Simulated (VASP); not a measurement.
## MgO: single point with PBE+D3(BJ)

The system is MgO, a slab with vacuum.

```xyz
2
Lattice="3.2945 0.0000 0.0000 -1.6473 2.8531 0.0000 0.0000 0.0000 28.0000" Properties=species:S:1:pos:R:3 pbc="T T T"
Mg    0.0000    1.9021   14.0000
O     1.6473    0.9510   14.0000
```

The cell was built by a generator and needn't be a form met in nature.

* Program: VASP 6.6.1
* Task: single point
* Functional: PBE
* Dispersion: D3(BJ)
* Potentials or basis: VASP PAW PBE potentials, release 64 (Mg, O)
* Cutoff: 520 eV
* k mesh: 9 × 9 × 1
* Occupations: gaussian, width 0.02 eV
* Spin: no spin polarisation
* Dipole correction: yes
* Further INCAR settings: ALGO = Normal; EDIFF = 1e-07; NBANDS = 11

```
Band gap on the k mesh     : 3.38 eV, indirect (least direct gap 3.71 eV)
Dispersion energy per atom : -0.080 eV
```

Levels at points of the mesh, in eV from the valence-band top:
| k point | band 1 | band 2 | band 3 | band 4 | band 5 | band 6 | band 7 | band 8 | band 9 |
| --- | --- | --- | --- | --- | --- | --- | --- | --- | --- |
| (0.00, 0.00, 0.00) | -15.35 | -0.96 | -0.33 | -0.33 | 3.38 | 5.02 | 5.55 | 5.89 | 5.93 |

It took 68 s on 1 thread of Intel(R) Xeon(R) Platinum 8259CL CPU @ 2.50GHz (Skylake/Cascade Lake) (shared host), peak memory 0.42 GiB.
